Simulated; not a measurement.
Input and output of a relaxation of cell and atoms on Al3BP4, ordered on the zincblende lattice (I-42m) with 8 atoms a cell (a PAW code, r2SCAN). It starts from the PBE minimum.

input.yaml:
```yaml
crystal:
  lattice:
    - [-2.6412428991, 2.6412428991, 5.2397248231]
    - [2.6412428991, -2.6412428991, 5.2397248231]
    - [2.6412428991, 2.6412428991, -5.2397248231]
  atoms:
    - { symbol: B, position: [0.0, 0.0, 0.0] }
    - { symbol: P, position: [0.3326039665, 0.3326039665, 0.4372553311] }
    - { symbol: Al, position: [0.75, 0.25, 0.5] }
    - { symbol: P, position: [0.1046513645, 0.6673960335, 0.0] }
    - { symbol: Al, position: [0.5, 0.5, 0.0] }
    - { symbol: P, position: [0.8953486355, 0.8953486355, 0.5627446689] }
    - { symbol: Al, position: [0.25, 0.75, 0.5] }
    - { symbol: P, position: [0.6673960335, 0.1046513645, 0.0] }
kpoints:
  mp_grid: { grid: [6, 6, 6] }
hamiltonian:
  xc: r2scan
scf:
  occupations: { method: fermi_dirac, width: 0.02 }
relax:
  f_tol: 0.005
  cell: {}
output:
  write_density: true
  write_potential: true
  elf: true
  volumetric_format: npy
```

Command: `dft run input.yaml --threads 4 --pin off --max-ram 6451MiB --backend cpu --events-out ev --progress --plain --runs-dir out`. Wall time 39 s on 4 threads of Intel(R) Xeon(R) Processor @ 2.50GHz (Skylake/Cascade Lake) (shared host); peak host memory 0.91 GiB.

Task: What does the program print?

Result: The output, standing remarks left out:
```
Pseudopotential: B, paw, valence charge 3, recommended cutoff 500 eV (meta_gga)
Pseudopotential: P, paw, valence charge 5, recommended cutoff 500 eV (meta_gga)
Pseudopotential: Al, paw, valence charge 3, recommended cutoff 500 eV (meta_gga)
Functional definition: r2SCAN
Crystal: 8 atoms, lattice volume = 146.213 Å³
Basis set: ecut = 500 eV, 3739 PW (Γ)
Bands: 24, of which v1, the nominal top of the filled ones, is band 16 counted from 1 (15 counted from 0)
Symmetry: 8 space group operations
Space group: I-42m (ITA 121)
k-points: 30 of 216 (time reversal used)
preconditioner: auto → Resta (q_TF=auto, 2.118 Å⁻¹)  ε∞=4.5  [insulator: Δε(μ)=1.377 eV  σ=0.020 eV  ℏωp=17.4 eV]
SCF 1 converged in 6 iterations: F = -4818.877097 eV  dr2 = 6.16e-8
relax step 1: F+E_penalty+E_count = -4818.87709694 eV  max|allowed force component| = 8.024e-2 eV/Å  Δτ_max = 0.0000 Å  P = -1.260 GPa  Ω = 146.213 Å³
SCF 2 converged in 5 iterations: F = -4818.886251 eV  dr2 = 2.76e-8
relax step 2: F+E_penalty+E_count = -4818.88625145 eV  max|allowed force component| = 1.971e-2 eV/Å  Δτ_max = 0.0063 Å  P = -0.198 GPa  Ω = 144.708 Å³
SCF 3 converged in 4 iterations: F = -4818.886566 eV  dr2 = 4.37e-8
relax step 3: F+E_penalty+E_count = -4818.88656648 eV  max|allowed force component| = 2.833e-3 eV/Å  Δτ_max = 0.0017 Å  P = +0.017 GPa  Ω = 144.415 Å³
SCF 4 converged in 5 iterations: F = -4818.886417 eV  dr2 = 4.53e-11
relax step 4: F+E_penalty+E_count = -4818.88641657 eV  max|allowed force component| = 2.833e-3 eV/Å  Δτ_max = 0.0000 Å  P = +0.017 GPa  Ω = 144.415 Å³  (SCF on a basis re-selected at this cell)
Free energy (F): -4818.886417 eV
Fermi energy:    6.601756 eV
--- Forces (eV/Å), atoms counted from 1 ---
  atom   1  B       0.00000      0.00000      0.00000
  atom   2  P       0.00283      0.00283      0.00123
  atom   3  Al      0.00000      0.00000      0.00000
  atom   4  P     -0.00283      0.00283    -0.00123
  atom   5  Al      0.00000      0.00000      0.00000
  atom   6  P     -0.00283    -0.00283      0.00123
  atom   7  Al      0.00000      0.00000      0.00000
  atom   8  P       0.00283    -0.00283    -0.00123
--- Stress (GPa, compression-positive) ---
        0.019852       0.000000       0.000000
        0.000000       0.019852       0.000000
        0.000000       0.000000       0.011954
  P = ⅓ Tr σ = 0.0172 GPa (0.172 kbar)
--- Relaxed structure (3 steps of the walk, 3 accepted, 1 SCFs on fresh bases) ---
  F+E_penalty+E_count = -4818.88641657 eV   max|allowed force component| = 2.833e-3 eV/Å
  cell:  # Å, volume = 144.4151 Å³
    - [-2.629895, 2.629895, 5.220062]
    - [2.629895, -2.629895, 5.220062]
    - [2.629895, 2.629895, -5.220062]
  atoms:
    - { symbol: B, position: [0.000000, 0.000000, 0.000000] }
    - { symbol: P, position: [0.333900, 0.333900, 0.439229] }
    - { symbol: Al, position: [0.750000, 0.250000, 0.500000] }
    - { symbol: P, position: [0.105329, 0.666100, 0.000000] }
    - { symbol: Al, position: [0.500000, 0.500000, 0.000000] }
    - { symbol: P, position: [0.894671, 0.894671, 0.560771] }
    - { symbol: Al, position: [0.250000, 0.750000, 0.500000] }
    - { symbol: P, position: [0.666100, 0.105329, 0.000000] }
```
Iteration counts and the last digits belong to this one run.

Planar averages along the third cell vector, from rho_z.tsv and v_z.tsv (valence density with its augmentation; electrostatic potential energy of an electron, of which only differences have a meaning):

| z (Å) | ρ (e/Å³) | v_es (eV) |
| --- | --- | --- |
| 0.00 | 0.233 | -1.29 |
| 0.27 | 0.234 | -0.87 |
| 0.40 | 0.236 | -0.35 |
| 0.67 | 0.238 | 1.17 |
| 0.80 | 0.237 | 2.09 |
| 1.07 | 0.232 | 3.89 |
| 1.20 | 0.227 | 4.61 |
| 1.47 | 0.219 | 5.35 |
| 1.60 | 0.216 | 5.31 |
| 1.87 | 0.212 | 4.54 |
| 2.00 | 0.211 | 3.93 |
| 2.27 | 0.211 | 2.60 |
| 2.40 | 0.211 | 1.96 |
| 2.67 | 0.212 | 0.85 |
| 2.80 | 0.212 | 0.41 |
| 3.07 | 0.212 | -0.12 |
| 3.20 | 0.212 | -0.19 |
| 3.47 | 0.212 | 0.09 |
| 3.61 | 0.212 | 0.41 |
| 3.87 | 0.211 | 1.37 |
| 4.01 | 0.211 | 1.96 |
| 4.27 | 0.211 | 3.27 |
| 4.41 | 0.211 | 3.93 |
| 4.67 | 0.214 | 5.02 |
| 4.81 | 0.216 | 5.31 |
| 5.07 | 0.223 | 5.12 |
| 5.21 | 0.227 | 4.61 |
| 5.47 | 0.235 | 3.02 |
| 5.61 | 0.237 | 2.09 |
| 5.88 | 0.237 | 0.34 |
| 6.01 | 0.236 | -0.35 |
| 6.28 | 0.233 | -1.18 |

The walk took 3 steps, besides SCFs solved again on a fresh basis, and changed the volume by -1.2 %. The last SCF, on a fresh basis, lies 1.2 meV an atom below the first. At the end: space group I-42m (No. 121), tetragonal; a = 5.260 Å, c = 10.440 Å in the conventional setting, 18.05 Å³ an atom. B is surrounded by 4 P at 2.02 Å; P is surrounded by 1 B at 2.02 Å and 3 Al at 2.35–2.40 Å; Al is surrounded by 4 P at 2.35 Å; Al is surrounded by 4 P at 2.40 Å.

Note: simulated data, non-magnetic, for a generated structure that need not be the stable one.
